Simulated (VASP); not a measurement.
A run of VASP 6.6.1 is set up as follows.

The input INCAR:

```
PREC = Accurate ; ENCUT = 520
EDIFF = 1E-7 ; ISMEAR = 0
SIGMA = 0.1 ; LREAL = F
LASPH = T ; NELM = 60
ALGO = Fast ; ISIF = 2
LWAVE = F ; LCHARG = T
LDIPOL = T ; IDIPOL = 3
DIPOL = 0.5 0.5 0.287 ; GGA = PE
IVDW = 12 ; LELF = T
LVHAR = T ; LVACPOTAV = T
NBANDS = 12
```

Contents of KPOINTS:

```
Automatic mesh
0
Gamma
  6 6 1
```

The input POSCAR:

```
Sb
1.0
    3.0538928089      0.0000000000      0.0000000000
    0.0000000000      3.0538928089      0.0000000000
    0.0000000000      0.0000000000     31.3600000000
Sb
2
Direct
    0.0000000000      0.0000000000      0.2393510365
    0.0000000000      0.0000000000      0.3346285553
```

Potentials or basis: VASP PAW PBE potentials, release 64 (Sb).

Command:

```console
$ cat potpaw_PBE.64/Sb/POTCAR > POTCAR
$ mpirun -np 1 vasp_std > vasp.out
```

(1) Predict the dispersion energy per atom.

(2) Predict the work function of the lower face.

(3) What does it give for the largest force?

(4) What does it give for the band gap on the k mesh?

## Answers

(1) -0.322 eV.

(2) 4.18 eV.

(3) 0.023 eV/Å.

(4) none (metal or under the smearing width).

Time and hardware: the PBE+D3(BJ) single point behind this (2 atoms in its input) took 39 s of wall time on one MPI rank of Intel Xeon 6975P-C (Granite Rapids). The host was shared, so the time is rough.
